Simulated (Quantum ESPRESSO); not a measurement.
# CaO (Lime): zone-centre phonons, part 2 of 5

Aim: the zone-centre modes of CaO (Lime).

Quantum ESPRESSO 7.5; DFT PBE, scalar-relativistic, plane waves, PseudoDojo norm-conserving pseudopotentials.

So far. Step 2 (A first look): A gap of 3.7 eV opens on this mesh, so the crystal is taken as an insulator; the start stands at 0.95 GPa. Step 4 (Self-consistent run for the response): The cell stands at 0.002 GPa, close enough for phonons.

### Step 5. Linear response at Γ

At q = 0 one unit cell holds all displacements; symmetry groups them into irreducible representations that are solved one by one. The response to a field gives ε∞ and the Born charges, which polar modes need.

Contents of ph.in:

```
phonons
 &inputph
    prefix='x',
    outdir='./tmp',
    fildyn='g.dyn',
    tr2_ph=1.0d-18,
    epsil=.true.,
 /
0.000000000000 0.000000000000 0.000000000000
```

The run is started by

```
$ OMP_NUM_THREADS=1 mpirun -n 4 ph.x -nk 4 -in ph.in > ph.out
```

What it wrote:

```text
[banners, grids, parts of the stress and lines that vanish by symmetry left out]
[banner, memory and clock lines left out]
Program PHONON v.7.5

     ./tmp/x.save/

     IMPORTANT: XC functional enforced from input :
     Exchange-correlation= PBE
                           (   1   4   3   4   0   0   0)
     Any further DFT definition will be discarded
     Please, verify this is what you really want

     G-vector sticks info

     Reading collected, re-writing distributed wavefunctions in ./tmp/

     Number and degeneracy of irreps per q-point
       N         xq(1)         xq(2)         xq(3)   N irreps
       1   0.000000000   0.000000000   0.000000000       2
        3   3

     Calculation of q =    0.0000000   0.0000000   0.0000000

     phonons

     bravais-lattice index     =            0
     lattice parameter (alat)  =       6.4495  a.u.
     unit-cell volume          =     189.6990 (a.u.)^3
     number of atoms/cell      =            2
     number of atomic types    =            2
     kinetic-energy cut-off    =      92.0000  Ry
     charge density cut-off    =     368.0000  Ry
     convergence threshold     =      1.0E-18
     beta                      =       0.7000
     number of iterations used =            4
     Exchange-correlation= PBE
                           (   1   4   3   4   0   0   0)

     celldm(1)=    6.44951  celldm(2)=    0.00000  celldm(3)=    0.00000
     celldm(4)=    0.00000  celldm(5)=    0.00000  celldm(6)=    0.00000

     crystal axes: (cart. coord. in units of alat)
               a(1) = ( -0.7071  0.0000  0.7071 )
               a(2) = (  0.0000  0.7071  0.7071 )
               a(3) = ( -0.7071  0.7071  0.0000 )

     reciprocal axes: (cart. coord. in units 2 pi/alat)
               b(1) = ( -0.7071 -0.7071  0.7071 )
               b(2) = (  0.7071  0.7071  0.7071 )
               b(3) = ( -0.7071  0.7071 -0.7071 )

     Atoms inside the unit cell:

     Cartesian axes

     site n.  atom      mass           positions (alat units)
        1  Ca     40.0780   tau(    1) = (    0.00000    0.00000    0.00000  )
        2  O      15.9990   tau(    2) = (   -0.70711    0.70711    0.70711  )

     Computing dynamical matrix for
                    q = (   0.0000000   0.0000000   0.0000000 )

     49 Sym.Ops. (with q -> -q+G )

     G cutoff =  387.7407  (  22419 G-vectors)     FFT grid: ( 40, 40, 40)
     number of k points=    29
                       cart. coord. in units 2pi/alat
        k(    1) = (   0.0000000   0.0000000   0.0000000), wk =   0.0039062
        k(    2) = (  -0.0883883   0.0883883  -0.0883883), wk =   0.0312500
        k(    3) = (  -0.1767767   0.1767767  -0.1767767), wk =   0.0312500
        [... further k-points left out ...]

     PseudoPot. # 1 for Ca read from file:
     ./pseudo/Ca.upf
     Pseudo is Norm-conserving + core correction, Zval = 10.0
     Using radial grid of 1766 points,  6 beta functions with:
                l(1) =   0
                l(2) =   0
                l(3) =   1
                l(4) =   1
                l(5) =   2
                l(6) =   2

     PseudoPot. # 2 for O  read from file:
     ./pseudo/O.upf
     Pseudo is Norm-conserving + core correction, Zval =  6.0
     Using radial grid of  936 points,  5 beta functions with:
                l(1) =   0
                l(2) =   0
                l(3) =   1
                l(4) =   1
                l(5) =   2

     Mode symmetry, O_h (m-3m)  point group:

     Electric field:
     Dielectric constant
     Born effective charges as d Force / d E

     Atomic displacements:
     There are    2 irreducible representations

     Representation     1      3 modes -  To be done

     Representation     2      3 modes -  To be done

     Alpha used in Ewald sum =   2.8000

     Electric Fields Calculation

      iter #   1   av.it.:   7.1
      thresh= 1.000E-02 alpha_mix =  0.700 |ddv_scf|^2 =  4.285E-08

      iter #   2   av.it.:  12.8
      thresh= 2.070E-05 alpha_mix =  0.700 |ddv_scf|^2 =  5.262E-09

      iter #   3   av.it.:  12.5
      thresh= 7.254E-06 alpha_mix =  0.700 |ddv_scf|^2 =  5.674E-10

      iter #   4   av.it.:  12.2
      thresh= 2.382E-06 alpha_mix =  0.700 |ddv_scf|^2 =  1.351E-11

      iter #   5   av.it.:  11.8
      thresh= 3.676E-07 alpha_mix =  0.700 |ddv_scf|^2 =  1.752E-13

      iter #   6   av.it.:  12.6
      thresh= 4.185E-08 alpha_mix =  0.700 |ddv_scf|^2 =  1.350E-15

      iter #   7   av.it.:  11.8
      thresh= 3.674E-09 alpha_mix =  0.700 |ddv_scf|^2 =  1.325E-16

      iter #   8   av.it.:  12.3
      thresh= 1.151E-09 alpha_mix =  0.700 |ddv_scf|^2 =  5.019E-19

     End of electric fields calculation

          Dielectric constant in cartesian axis

          (       3.772570008      -0.000000000      -0.000000000 )
          (      -0.000000000       3.772570008      -0.000000000 )
          (      -0.000000000      -0.000000000       3.772570008 )

          Effective charges (d Force / dE) in cartesian axis without acoustic sum rule applied (asr)

           atom    1  Ca    Mean Z*:        2.35414
      Ex  (        2.35414        0.00000        0.00000 )
      Ey  (        0.00000        2.35414       -0.00000 )
      Ez  (        0.00000       -0.00000        2.35414 )
           atom    2  O     Mean Z*:       -2.35391
      Ex  (       -2.35391       -0.00000       -0.00000 )
      Ey  (       -0.00000       -2.35391       -0.00000 )
      Ez  (       -0.00000        0.00000       -2.35391 )

          Effective charges Sum: Mean:        0.00024
              0.00024        0.00000        0.00000
              0.00000        0.00024       -0.00000
             -0.00000       -0.00000        0.00024

          Effective charges (d Force / dE) in cartesian axis with asr applied:
           atom    1  Ca    Mean Z*:        2.35402
      E*x (        2.35402        0.00000        0.00000 )
      E*y (        0.00000        2.35402       -0.00000 )
      E*z (        0.00000       -0.00000        2.35402 )
           atom    2  O     Mean Z*:       -2.35402
      E*x (       -2.35402       -0.00000       -0.00000 )
      E*y (       -0.00000       -2.35402        0.00000 )
      E*z (       -0.00000        0.00000       -2.35402 )

     Representation #   1 modes #   1   2   3

     Self-consistent Calculation

      iter #   1   av.it.:   7.4
      thresh= 1.000E-02 alpha_mix =  0.700 |ddv_scf|^2 =  7.063E-07

      iter #   2   av.it.:  12.8
      thresh= 8.404E-05 alpha_mix =  0.700 |ddv_scf|^2 =  1.354E-08

      iter #   3   av.it.:  13.1
      thresh= 1.164E-05 alpha_mix =  0.700 |ddv_scf|^2 =  6.061E-10

      iter #   4   av.it.:  12.9
      thresh= 2.462E-06 alpha_mix =  0.700 |ddv_scf|^2 =  1.777E-11

      iter #   5   av.it.:  13.0
      thresh= 4.215E-07 alpha_mix =  0.700 |ddv_scf|^2 =  2.472E-13

      iter #   6   av.it.:  12.8
      thresh= 4.972E-08 alpha_mix =  0.700 |ddv_scf|^2 =  1.254E-15

[...]
End of self-consistent calculation

     Convergence has been achieved

     Representation #   2 modes #   4   5   6

     Self-consistent Calculation

[...]
iter #   2   av.it.:  12.8
      thresh= 1.146E-04 alpha_mix =  0.700 |ddv_scf|^2 =  1.552E-07

      iter #   3   av.it.:  12.7
      thresh= 3.939E-05 alpha_mix =  0.700 |ddv_scf|^2 =  1.459E-09

      iter #   4   av.it.:  12.4
      thresh= 3.820E-06 alpha_mix =  0.700 |ddv_scf|^2 =  4.668E-12

      iter #   5   av.it.:  12.6
      thresh= 2.160E-07 alpha_mix =  0.700 |ddv_scf|^2 =  2.965E-14

      iter #   6   av.it.:  12.0
      thresh= 1.722E-08 alpha_mix =  0.700 |ddv_scf|^2 =  1.154E-15

      iter #   7   av.it.:  12.7
      thresh= 3.397E-09 alpha_mix =  0.700 |ddv_scf|^2 =  1.731E-17

      iter #   8   av.it.:  12.1
      thresh= 4.160E-10 alpha_mix =  0.700 |ddv_scf|^2 =  8.944E-19

     End of self-consistent calculation

     Convergence has been achieved

     Number of q in the star =    1
     List of q in the star:
          1   0.000000000   0.000000000   0.000000000

          Dielectric constant in cartesian axis

          (       3.772570008      -0.000000000      -0.000000000 )
          (      -0.000000000       3.772570008      -0.000000000 )
          (      -0.000000000      -0.000000000       3.772570008 )

          Effective charges (d Force / dE) in cartesian axis without acoustic sum rule applied (asr)

           atom    1  Ca    Mean Z*:        2.35414
      Ex  (        2.35414        0.00000        0.00000 )
      Ey  (        0.00000        2.35414       -0.00000 )
      Ez  (        0.00000       -0.00000        2.35414 )
           atom    2  O     Mean Z*:       -2.35391
      Ex  (       -2.35391       -0.00000       -0.00000 )
      Ey  (       -0.00000       -2.35391       -0.00000 )
      Ez  (       -0.00000        0.00000       -2.35391 )

          Effective charges Sum: Mean:        0.00024
              0.00024        0.00000        0.00000
              0.00000        0.00024       -0.00000
             -0.00000       -0.00000        0.00024

          Effective charges (d Force / dE) in cartesian axis with asr applied:
           atom    1  Ca    Mean Z*:        2.35402
      E*x (        2.35402        0.00000        0.00000 )
      E*y (        0.00000        2.35402       -0.00000 )
      E*z (        0.00000       -0.00000        2.35402 )
           atom    2  O     Mean Z*:       -2.35402
      E*x (       -2.35402       -0.00000       -0.00000 )
      E*y (       -0.00000       -2.35402        0.00000 )
      E*z (       -0.00000        0.00000       -2.35402 )

     Diagonalizing the dynamical matrix

     q = (    0.000000000   0.000000000   0.000000000 )

 **************************************************************************
     freq (    1) =       0.200570 [THz] =       6.690293 [cm-1]
     freq (    2) =       0.200570 [THz] =       6.690293 [cm-1]
     freq (    3) =       0.200570 [THz] =       6.690293 [cm-1]
     freq (    4) =       7.663047 [THz] =     255.611743 [cm-1]
     freq (    5) =       7.663047 [THz] =     255.611743 [cm-1]
     freq (    6) =       7.663047 [THz] =     255.611743 [cm-1]
 **************************************************************************

     Mode symmetry, O_h (m-3m)  point group:

     freq (   1-   3) =          6.7  [cm-1]   --> T_1u G_15  G_4- I
     freq (   4-   6) =        255.6  [cm-1]   --> T_1u G_15  G_4- I
```

Elapsed: 61 s, on 4 MPI ranks of Intel Xeon Platinum 8488C (Sapphire Rapids), shared host; 4 min of CPU time.

Read from the output:

* miss of the charge sum rule: 2.30e-4 e
* largest acoustic frequency at the zone centre before the sum rule: 6.69 cm⁻¹
* highest optical zone-centre mode (no LO-TO term): 255.6 cm⁻¹
* lowest optical zone-centre mode: 255.6 cm⁻¹
* mean high-frequency dielectric constant: 3.773
* largest Born charge in size (third of the trace): 2.354 e

Born charge (rows field, columns displacement), before the sum rule (e), principal values of the symmetric part by kind of site:

| atom | atoms with these values | low | middle | high | mean |
| --- | --- | --- | --- | --- | --- |
| Ca1 | 1 | 2.35 | 2.35 | 2.35 | 2.35 |
| O2 | 1 | -2.35 | -2.35 | -2.35 | -2.35 |

In full for O2:

```
-2.35  0.00  0.00
 0.00 -2.35  0.00
 0.00  0.00 -2.35
```

High-frequency dielectric tensor:

```
3.77 0.00 0.00
0.00 3.77 0.00
0.00 0.00 3.77
```

The acoustic modes at Γ come out as far as 6.7 cm⁻¹ from zero, where they should vanish, a small numerical error; the Born charges miss their sum rule by 2.3e-4 e, which is good.

### Step 6. Modes with the sum rule

A rigid shift of the crystal must cost nothing, but grids and finite bases break this; the acoustic sum rule is imposed before the matrix is diagonalised again. With Born charges the intensities follow, and the static dielectric tensor.

Contents of dynmat.in:

```
 &input
    fildyn='g.dyn',
    asr='simple',
    fileig='dynmat.eig',
    lperm=.true.,
 /
```

The run is started by

```
$ dynmat.x -in dynmat.in > dynmat.out
```

What it wrote:

```text
[banner, memory and clock lines left out]
Program DYNMAT v.7.5

     Reading Dynamical Matrix from file g.dyn
     ...Force constants read
     ...epsilon and Z* read
     A direction for q was not specified:TO-LO splitting will be absent

     Polarizability (A^3 units)
     multiply by 0.519699 for Clausius-Mossotti correction
         6.202132   -0.000000   -0.000000
        -0.000000    6.202132   -0.000000
        -0.000000   -0.000000    6.202132

     IR activities are in (D/A)^2/amu units

# mode   [cm-1]    [THz]      IR
    1     -0.00   -0.0000    0.0000
    2      0.00    0.0000    0.0000
    3      0.00    0.0000    0.0000
    4    255.37    7.6557   11.1809
    5    255.37    7.6557   11.1809
    6    255.37    7.6557   11.1809

Electronic dielectric permittivity tensor (relative, adimensional)
         3.772570   -0.000000   -0.000000
        -0.000000    3.772570   -0.000000
        -0.000000   -0.000000    3.772570

 ... with zone-center polar mode contributions
        16.781284    0.000000    0.000000
         0.000000   16.781284    0.000000
         0.000000    0.000000   16.781284
```

Wall time 0.58 s (1 thread).

Numbers from this step:

* highest optical zone-centre mode (no LO-TO term): 255.4 cm⁻¹
* lowest optical zone-centre mode: 255.4 cm⁻¹
* mean static dielectric constant: 16.78

Unit eigenvectors of the mass-weighted matrix after the sum rule; no LO-TO term. The modes at Γ (shares of kinetic energy by element, %):

| mode | frequency (cm⁻¹) | symmetry | Ca % | O % |
| --- | --- | --- | --- | --- |
| 1 | 0.0 | acoustic | 71 | 29 |
| 2 | 0.0 | acoustic | 71 | 29 |
| 3 | 0.0 | acoustic | 71 | 29 |
| 4 | 255.4 | T1u | 29 | 71 |
| 5 | 255.4 | T1u | 29 | 71 |
| 6 | 255.4 | T1u | 29 | 71 |

Displacements in mode 5 (255.4 cm⁻¹), the largest set to 1:
```
Ca1  0.00  0.00 -0.40
O2   0.00  0.00  1.00
```

Degenerate modes summed, no LO-TO term. Infrared lines, with heights relative to the strongest:

| position (cm⁻¹) | lines merged | label | IR intensity, relative |
| --- | --- | --- | --- |
| 255 | 3 | T1u | 100 |

Static dielectric tensor (ions relaxed, fixed cell):

```
16.78  0.00  0.00
 0.00 16.78  0.00
 0.00  0.00 16.78
```

The rule moves no optical mode by more than 0.3 cm⁻¹.

[end of part 2 of 5]

[Host names and launcher messages were left out of these logs when they were recorded.]

[Logs are printed without paths, hosts, clocks, repeated set-up lines and the standing remarks that a program may print on its own settings, such as how far it seeks lower states.]

[Hosts, paths, dates, database ids (printed as entryN), source tags and the programs' standing remarks are cut or masked in the printed files.]
